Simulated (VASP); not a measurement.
# YN in VASP: one cell, several levels of theory

What does VASP give for YN (rocksalt), under +2.0 % equal strain in all directions, the cell held fixed? Runs: PBE, r2SCAN.

Program: VASP 6.6.1. PAW datasets, plane waves. Computed at 0 K without zero-point motion; spin polarisation is off.

## 1. The structure to begin with

The cell comes from an earlier relaxation with r2SCAN in another program.

The symmetry is Fm-3m (No. 225, cubic); conventional cell a = 4.994 Å, 15.57 Å³ an atom. Y has 6 N at 2.50 Å; N has 6 Y at 2.50 Å.

As a file:

```cif
data_structure
_symmetry_space_group_name_H-M 'P 1'
_symmetry_Int_Tables_number 1
_cell_length_a 3.5313
_cell_length_b 3.5313
_cell_length_c 3.5313
_cell_angle_alpha 60.000
_cell_angle_beta 60.000
_cell_angle_gamma 60.000
_cell_volume 31.14
loop_
_atom_site_label
_atom_site_type_symbol
_atom_site_fract_x
_atom_site_fract_y
_atom_site_fract_z
_atom_site_occupancy
Y1 Y 0.00000 0.00000 0.00000 1
N1 N 0.50000 0.50000 0.50000 1
```

## 2. Single point with PBE

File INCAR:

```
ENCUT = 520.000000
SIGMA = 0.020000
EDIFF = 1.00e-07
GGA = PE
PREC = Accurate
IBRION = -1
ISIF = 2
ISMEAR = -1
NBANDS = 15
NELM = 120
NSW = 0
LASPH = .TRUE.
LCHARG = .FALSE.
LWAVE = .FALSE.
LREAL = .FALSE.
```

File KPOINTS:

```
KPOINTS created by Atomic Simulation Environment
0
Gamma
10 10 10
0 0 0
```

File KPOINTS_OPT:

```
special points
7
Reciprocal
0.0000000000 0.0000000000 0.0000000000 1
0.5000000000 0.0000000000 0.5000000000 1
0.6250000000 0.2500000000 0.6250000000 1
0.3750000000 0.3750000000 0.7500000000 1
0.5000000000 0.5000000000 0.5000000000 1
0.5000000000 0.2500000000 0.7500000000 1
0.0000000000 0.5000000000 0.5000000000 1
```

File POSCAR:

```
Y  N
 1.0000000000000000
     0.0000000000000000    2.4970091072999998    2.4970091072999998
     2.4970091072999998    0.0000000000000000    2.4970091072999998
     2.4970091072999998    2.4970091072999998    0.0000000000000000
 Y   N
   1   1
Cartesian
  0.0000000000000000  0.0000000000000000  0.0000000000000000
  2.4970091072999998  2.4970091072999998  2.4970091072999998
```

The run uses the recommended PBE PAW datasets (16 valence electrons a neutral cell).

Launch:

```bash
> mpirun -np 1 vasp_std
```

Printed to the terminal (iteration lines stand in OSZICAR):

```text
POSCAR found type information on POSCAR Y N
 POSCAR found :  2 types and       2 ions
 LDA part: xc-table for (Slater+PW92), standard interpolation
 POSCAR, INCAR and KPOINTS ok, starting setup
 FFT: planning ... GRIDC
 FFT: planning ... GRID_SOFT
 FFT: planning ... GRID
 WAVECAR not read
 entering main loop
 Start KPOINTS_OPT (optional k-point list driver)
k-point batch [1-7\7]
```

OSZICAR:

```text
N       E                     dE             d eps       ncg     rms          rms(c)
DAV:   1     0.533012536299E+02    0.53301E+02   -0.84167E+03  1410   0.107E+03
DAV:   2    -0.188131216752E+02   -0.72114E+02   -0.65838E+02  1968   0.225E+02
DAV:   3    -0.218776787224E+02   -0.30646E+01   -0.30485E+01  1741   0.401E+01
DAV:   4    -0.219205413881E+02   -0.42863E-01   -0.42854E-01  1686   0.490E+00
DAV:   5    -0.219211478721E+02   -0.60648E-03   -0.60648E-03  1733   0.498E-01    0.273E+01
DAV:   6    -0.185120162914E+02    0.34091E+01   -0.92587E+00  1550   0.240E+01    0.303E+01
DAV:   7    -0.182260999341E+02    0.28592E+00   -0.58582E-01  1754   0.658E+00    0.219E+01
DAV:   8    -0.182281018667E+02   -0.20019E-02   -0.32577E-01  1994   0.504E+00    0.101E+01
DAV:   9    -0.181874975690E+02    0.40604E-01   -0.60614E-02  1837   0.248E+00    0.178E+00
DAV:  10    -0.181878103982E+02   -0.31283E-03   -0.60255E-03  1571   0.688E-01    0.486E-01
DAV:  11    -0.181878526540E+02   -0.42256E-04   -0.40468E-04  1900   0.172E-01    0.308E-01
DAV:  12    -0.181878376449E+02    0.15009E-04   -0.37859E-05  1753   0.562E-02    0.571E-02
DAV:  13    -0.181878382826E+02   -0.63773E-06   -0.32847E-06  1522   0.166E-02    0.980E-03
DAV:  14    -0.181878383541E+02   -0.71449E-07   -0.23061E-07  1871   0.383E-03
   1 F= -.18187838E+02 E0= -.18187838E+02  d E =-.141428E-05
       N       E                     dE             ncg
DAV:   1     0.399460245568E+03   -0.46329E+04      210
DAV:   2    -0.434253765909E+02   -0.44289E+03      287
DAV:   3    -0.613252981213E+02   -0.17900E+02      252
DAV:   4    -0.616961817411E+02   -0.37088E+00      261
DAV:   5    -0.616987948925E+02   -0.26132E-02      231
DAV:   6    -0.616988224011E+02   -0.27509E-04      259
DAV:   7    -0.616988228019E+02   -0.40080E-06      252
DAV:   8    -0.616988228078E+02   -0.59590E-08      196
```

The lines after F= are the extra pass for the points of KPOINTS_OPT, at fixed density; their E is not a total energy.

From OUTCAR:

```text
k-points           NKPTS =     47   k-points in BZ     NKDIM =     47   number of bands    NBANDS=     15

   NELECT =      16.0000    total number of electrons

   dimension x,y,z NGX =    28 NGY =   28 NGZ =   28
   dimension x,y,z NGXF=    56 NGYF=   56 NGZF=   56

  energy-cutoff  :      520.00
  volume of cell :       31.14
      direct lattice vectors                 reciprocal lattice vectors
     0.000000000  2.497009107  2.497009107    -0.200239558  0.200239558  0.200239558
     2.497009107  0.000000000  2.497009107     0.200239558 -0.200239558  0.200239558
     2.497009107  2.497009107  0.000000000     0.200239558  0.200239558 -0.200239558

 k-points in reciprocal lattice and weights: KPOINTS created by Atomic Simulation Env
   0.00000000  0.00000000  0.00000000       0.001
   0.10000000  0.00000000  0.00000000       0.008
   0.20000000  0.00000000  0.00000000       0.008
   0.30000000  0.00000000  0.00000000       0.008
   0.40000000  0.00000000  0.00000000       0.008
   0.50000000  0.00000000  0.00000000       0.004
   0.10000000  0.10000000  0.00000000       0.006
   0.20000000  0.10000000  0.00000000       0.024
[... 39 more k-points ...]

 E-fermi :   3.9238

 k-point     1 :       0.0000    0.0000    0.0000
  band No.  band energies     occupation
      1     -37.3345      2.00000
      2     -17.0235      2.00000
      3     -17.0235      2.00000
      4     -17.0235      2.00000
      5      -8.9695      2.00000
      6       3.7789      1.99857
      7       3.7789      1.99857
      8       3.7789      1.99857
      9       6.8166      0.00000
     10       6.8166      0.00000
     11       6.8166      0.00000
     12       7.3669      0.00000
     13       8.6411      0.00000
     14       8.6411      0.00000
     15      14.4053      0.00000

 k-point     2 :       0.1000    0.0000    0.0000
  band No.  band energies     occupation
      1     -37.3261      2.00000
      2     -17.1182      2.00000
      3     -17.0303      2.00000
      4     -17.0303      2.00000
      5      -8.8244      2.00000
      6       3.1625      2.00000
      7       3.4673      2.00000
      8       3.4673      2.00000
      9       6.8766      0.00000
     10       7.0440      0.00000
     11       7.0440      0.00000
     12       7.9609      0.00000
     13       9.1031      0.00000
     14       9.1031      0.00000
     15      14.9996      0.00000

 k-point     3 :       0.2000    0.0000    0.0000
  band No.  band energies     occupation
      1     -37.3039      2.00000
      2     -17.3543      2.00000
      3     -17.0480      2.00000
      4     -17.0480      2.00000
      5      -8.4495      2.00000
      6       2.0039      2.00000
      7       2.8320      2.00000
      8       2.8320      2.00000
      9       7.0709      0.00000
     10       7.6472      0.00000
     11       7.6472      0.00000
     12       9.1646      0.00000
     13      10.2099      0.00000
     14      10.2099      0.00000
     15      16.3803      0.00000

 k-point     4 :       0.3000    0.0000    0.0000
  band No.  band energies     occupation
      1     -37.2764      2.00000
      2     -17.6262      2.00000
      3     -17.0696      2.00000
      4     -17.0696      2.00000
      5      -7.9887      2.00000
      6       0.9164      2.00000
      7       2.2351      2.00000
      8       2.2351      2.00000
      9       7.5820      0.00000
     10       8.5034      0.00000
     11       8.5034      0.00000
     12      10.2337      0.00000
     13      11.5236      0.00000
     14      11.5236      0.00000
     15      17.0637      0.00000

 k-point     5 :       0.4000    0.0000    0.0000
  band No.  band energies     occupation
      1     -37.2540      2.00000
      2     -17.8328      2.00000
      3     -17.0870      2.00000
      4     -17.0870      2.00000
      5      -7.6097      2.00000
      6       0.1562      2.00000
      7       1.8369      2.00000
      8       1.8369      2.00000
      9       8.4305      0.00000
     10       9.3718      0.00000
     11       9.3718      0.00000
     12      10.5130      0.00000
     13      12.6968      0.00000
     14      12.6968      0.00000
     15      16.6705      0.00000

 k-point     6 :       0.5000    0.0000    0.0000
  band No.  band energies     occupation
      1     -37.2455      2.00000
      2     -17.9090      2.00000
      3     -17.0936      2.00000
      4     -17.0936      2.00000
      5      -7.4614      2.00000
      6      -0.1190      2.00000
      7       1.6988      2.00000
      8       1.6988      2.00000
      9       9.1519      0.00000
     10       9.7751      0.00000
     11       9.7751      0.00000
     12      10.1116      0.00000
     13      13.2593      0.00000
     14      13.2593      0.00000
     15      16.6015      0.00000

 k-point     7 :       0.1000    0.1000    0.0000
  band No.  band energies     occupation
      1     -37.3233      2.00000
      2     -17.1154      2.00000
      3     -17.0487      2.00000
      4     -17.0487      2.00000
      5      -8.7875      2.00000
      6       2.7612      2.00000
      7       3.5949      2.00000
      8       3.5949      2.00000
      9       6.4110      0.00000
     10       7.3782      0.00000
     11       7.3782      0.00000
     12       7.8191      0.00000
     13       8.7660      0.00000
     14       9.7967      0.00000
     15      15.1888      0.00000

 k-point     8 :       0.2000    0.1000    0.0000
  band No.  band energies     occupation
      1     -37.3058      2.00000
      2     -17.2880      2.00000
      3     -17.0758      2.00000
      4     -17.0610      2.00000
      5      -8.5216      2.00000
      6       1.9621      2.00000
      7       3.0954      2.00000
      8       3.2298      2.00000
      9       6.3268      0.00000
     10       7.8753      0.00000
     11       8.0051      0.00000
     12       8.5683      0.00000
     13       9.3351      0.00000
     14      10.9591      0.00000
     15      16.3224      0.00000

[... the tables of k-points 9 to 47 left out ...]

  Total       -1.4999127     -1.4999127     -1.4999127      0.0000000      0.0000000      0.0000000
  in kB      -77.1766970    -77.1766970    -77.1766970      0.0000000      0.0000000      0.0000000
  external PRESSURE =     -77.1766970 kB  Pullay stress =       0.0000000 kB

 POSITION                                       TOTAL-FORCE (eV/Angst)
 -----------------------------------------------------------------------------------
      0.00000      0.00000      0.00000        -0.000000      0.000000      0.000000
      2.49701      2.49701      2.49701         0.000000     -0.000000     -0.000000
 -----------------------------------------------------------------------------------
    total drift:                                0.000000      0.000000      0.000000

  FREE ENERGIE OF THE ION-ELECTRON SYSTEM (eV)
  ---------------------------------------------------
  free  energy   TOTEN  =       -18.1878383541 eV

  energy  without entropy=      -18.1878369398  energy(sigma->0) =      -18.18783765
```

Wall time 28 s (1 MPI rank of Intel Xeon Platinum 8488C, shared host); peak memory 0.19 GiB.

The levels at the points of KPOINTS_OPT are read from vasprun.xml.

Near the gap, in eV above the top of the last filled band v; c is the band after it:

```
point    v−1      v     c   c+1
    Γ   0.00   0.00  3.04  3.04
    X  -0.43  -0.43  0.29  6.45
    U  -1.65  -1.25  2.39  5.92
    K  -1.65  -1.25  2.39  5.92
    L  -2.08  -2.08  5.37  6.00
    W  -1.57  -1.57  3.84  3.84
```

Gap with PBE: 0.29 eV, valence top at Γ, conduction bottom at X. Least direct gap: 0.72 eV. Pressure: -7.72 GPa; the forces vanish within 0.01 eV/Å.

[end of part 1 of 2]
